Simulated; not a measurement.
Theory: DFT PBE, scalar-relativistic, plane waves, PAW. All cells share a 420 eV cutoff and Γ-centred k meshes spaced at most about 0.3 Å⁻¹ (2π included). No spin polarisation.

These are static total energies at zero pressure.

Two relaxed structures of LuAl₃N₄:

A.

```xyz
8
Lattice="3.2390 0.0000 0.0000 0.0000 6.6253 0.0000 0.0000 0.0000 4.4908" Properties=species:S:1:pos:R:3 pbc="T T T"
Lu    0.0000    3.3127    3.3829
Al    1.6195    1.5495    1.1204
Al    0.0000    0.0000    3.4029
Al    1.6195    5.0758    1.1204
N     0.0000    1.4811    0.0853
N     1.6195    0.0000    2.3142
N     0.0000    5.1442    0.0853
N     1.6195    3.3127    1.9608
```

B.

```xyz
16
Lattice="6.5855 0.0000 0.0000 -3.2927 5.7032 0.0000 0.0000 0.0000 5.1451" Properties=species:S:1:pos:R:3 pbc="T T T"
Lu    3.2927    1.9011    2.4835
Lu    0.0000    3.8021    5.0560
Al    1.5774    0.9107    5.1252
Al    5.0080    0.9107    5.1252
Al    3.2927    3.8817    5.1252
Al    0.0000    1.8215    2.5526
Al   -1.7153    4.7925    2.5526
Al    1.7153    4.7925    2.5526
N     1.5028    0.8676    1.8796
N     5.0827    0.8676    1.8796
N     3.2927    3.9680    1.8796
N     3.2927    1.9011    4.7489
N     0.0000    1.7352    4.4522
N    -1.7900    4.8356    4.4522
N     1.7900    4.8356    4.4522
N     0.0000    3.8021    2.1763
```

Problem. Which form is favoured at zero pressure, and by what margin per atom?

Solution. B is lower, by 47 meV/atom. A has Lu and Al ordered on zinc blende sites, space group Pmm2 (No. 25), 12.0 Å³/atom and a gap of 2.22 eV on its mesh; B has Lu and Al ordered on wurtzite sites, space group P6_3mc (No. 186), 12.1 Å³/atom and a gap of 3.07 eV. Counting N atoms around Al and Lu (those within 1.25 times the shortest such distance or 1.15 times the sum of covalent radii; a plus sign parts nearer from farther groups), A has Lu 4, Al 4 and B has Lu 4+1, Al 4. In A, Lu has 4 N at 2.16–2.19 Å, 2 Lu at 3.24 Å and 10 Al at 3.27–3.31 Å; Al on a site of symmetry m has 4 N at 1.92–1.96 Å, 7 Al at 3.10–3.24 Å and 4 Lu at 3.27–3.29 Å; around N on a site of symmetry m lie 3 Al at 1.89–1.92 Å and 1 Lu at 2.19 Å; 3 more sites not described. In B, around Lu lie 4 N at 2.15–2.27 Å, 1 N at 2.88 Å and 12 Al at 3.19–3.30 Å; around Al lie 4 N at 1.90–2.02 Å, 6 Al at 3.15 Å, 4 Lu at 3.19–3.30 Å and 1 N at 3.25 Å; N on a site of symmetry m has 3 Al at 1.90 Å and 1 Lu at 2.15 Å; 1 more site not described. Both come from invented guesses. The lowest form computed isn't among them: it has Lu and Al ordered on wurtzite sites, space group Pmn2_1 (No. 31), 12.0 Å³/atom and lies 28 meV/atom below the best shown.

Kohn–Sham gaps at this level usually fall short of measured ones. Cells relaxed within their symmetry can be saddle points. Some types were kept out of the candidates beforehand, so the set may lack a known form.
